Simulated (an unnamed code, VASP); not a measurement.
One calculation of TlH, two programs

```
Tl H
1.0
     3.40303    0.00000    0.00000
     0.00000    3.40303    0.00000
     0.00000    0.00000    3.40303
Tl H
1 1
Direct
  0.00000 0.00000 0.00000
  0.50000 0.50000 0.50000
```

The cell comes from a database or a generator and needn't be the stable form of this composition.

Alike in both runs: task single point; functional LDA; k mesh 6 × 6 × 6; occupations gaussian, width 0.05 eV; no spin polarisation.

```csv
,VASP,unnamed code
version,VASP 6.6.1,unnamed code
potentials or method,"VASP PAW LDA potentials, release 64 (Tl_d, H)","scalar-relativistic, plane waves, PAW"
plane-wave cutoff (eV),520,420
valence electrons in the cell,14,14
```

|  | VASP | unnamed code | unnamed code less VASP |
| --- | --- | --- | --- |
| gap on the k mesh at the Fermi level (eV) | none | none | - |
| pressure (GPa) | -4.8 | -4.8 | +0.04 |

A gap of «none» marks a metal or a gap that the smearing closes.

Spin-orbit coupling is left out, which matters for the levels of Tl.

How long it took:

|  | VASP | unnamed code |
| --- | --- | --- |
| wall time | not given | 1.3 s |
| run on | 1 core | 1 thread |
| processor | Intel Xeon 6975P-C (Granite Rapids) | Arm Neoverse N1 |
| launch command | `mpirun -np 1 vasp_std > vasp.out` | `dft run input.yaml --threads 1 --pin off --max-ram 1228MiB --backend cpu --events-out ev --progress --plain --runs-dir out` |

Each time is that of a single run on a host shared with other jobs, which can slow it. A run may also have computed things that aren't shown. The unnamed code was a development build. These times show the scale of the cost.
